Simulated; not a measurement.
## AlP: sound and stiffness along [100], [110] and [111]

Theory: DFT HSE06, scalar-relativistic, plane waves, PAW. Plane waves to 420 eV; Γ-centred k mesh 6×6×6; fixed occupations. No spin polarisation.

The cell is fixed (symmetry leaves no force on the atoms) and stands under 0.0 GPa:
```cif
data_structure
_symmetry_space_group_name_H-M 'P 1'
_symmetry_Int_Tables_number 1
_cell_length_a 3.8727
_cell_length_b 3.8727
_cell_length_c 3.8727
_cell_angle_alpha 60.000
_cell_angle_beta 60.000
_cell_angle_gamma 60.000
_cell_volume 41.07
loop_
_atom_site_label
_atom_site_type_symbol
_atom_site_fract_x
_atom_site_fract_y
_atom_site_fract_z
_atom_site_occupancy
Al1 Al 0.00000 0.00000 0.00000 1
P1 P 0.25000 0.25000 0.25000 1
```

The cell is the ideal cubic zincblende prototype.

With ions relaxed, on the cubic axes: C11 = 137.7, C12 = 67.4, C44 = 66.0 GPa. The density is 2.343 g/cm³.

**Question.** Is the crystal stable against strain, and how anisotropic is it?

**Answer.** Born's conditions hold: C11 + 2C12 = 272.4, C11 − C12 = 70.3 and C44 = 66.0 GPa are all positive. B = (C11 + 2C12)/3 = 90.8 GPa. The two shear moduli are C44 and C′ = (C11 − C12)/2 = 35.1 GPa, so Zener's ratio is A = C44/C′ = 1.88: the tetragonal shear C′ is the soft one, as in many fcc and bcc metals and zincblende crystals. The Cauchy pressure C12 − C44 is 1.4 GPa; it would vanish for pair forces between atoms on inversion centres at zero pressure, and here it is small.

**Question.** Give the sound speeds along the three symmetry directions.

**Answer.** The Christoffel equation gives ρv² for each branch:
```
direction branch                    ρv²    GPa v (m/s)
    [100]              L                    C11  137.7     7665
    [100]         T (×2) C44   66.0     5307
    [110]              L   (C11 + C12 + 2C44)/2  168.5     8480
    [110]   T, u ∥ [001]                    C44   66.0     5307
    [110]  T, u ∥ [1-10]          (C11 − C12)/2   35.1     3872
    [111]              L  (C11 + 2C12 + 4C44)/3  178.8     8735
    [111]         T (×2) (C11 − C12 + C44)/3   45.4     4403
```

In a piezoelectric crystal some branches stiffen further, which is left out.

**Question.** How does Young's modulus depend on direction?

**Answer.** Inverting gives S11 = 10.709, S12 = -3.519, S44 = 15.154 TPa⁻¹. Along a unit vector (l, m, n), 1/E = S11 − 2(S11 − S12 − S44/2)(l²m² + m²n² + n²l²), where the last bracket is 0, 1/4 and 1/3 for [100], [110] and [111]: E = 93, 135 and 159 GPa. With A > 1 the body diagonal is stiffest. For a film on (001), the biaxial modulus is C11 + C12 − 2C12²/C11 = 139 GPa and the normal strain is −2C12/C11 = -0.98 times the in-plane one.

Cost: 2 runs of about 15 core-minutes in all, on Intel Xeon 6975P-C (Granite Rapids) (shared hosts).

AlP is elastically stable at this volume but clearly anisotropic, and the anisotropy follows from its tetrahedral sp³ bonds, which all point along ⟨111⟩. The tetragonal shear C′ leaves the bond lengths unchanged to first order and only bends the bond angles. That costs little, so C′ is just 35.1 GPa and the [110] transverse wave polarised along [1-10] is the slowest, at 3872 m/s. The C44 shear also stretches and compresses bonds, and it stays stiffer at 66.0 GPa even though the two sublattices can shift against each other to relieve part of the strain. Pulling along [111] loads one set of bonds head-on, which explains why both Young's modulus and the longitudinal speed peak there.

The small Cauchy pressure is no sign of central forces: neither atom sits on an inversion centre, and a zincblende lattice with only nearest-neighbour central forces would have no resistance to C′. The near-equality of C12 and C44 is therefore probably a coincidental balance of angular, polar and internal-strain contributions. Positive elastic moduli do not exclude phonon instabilities at finite wavevector.
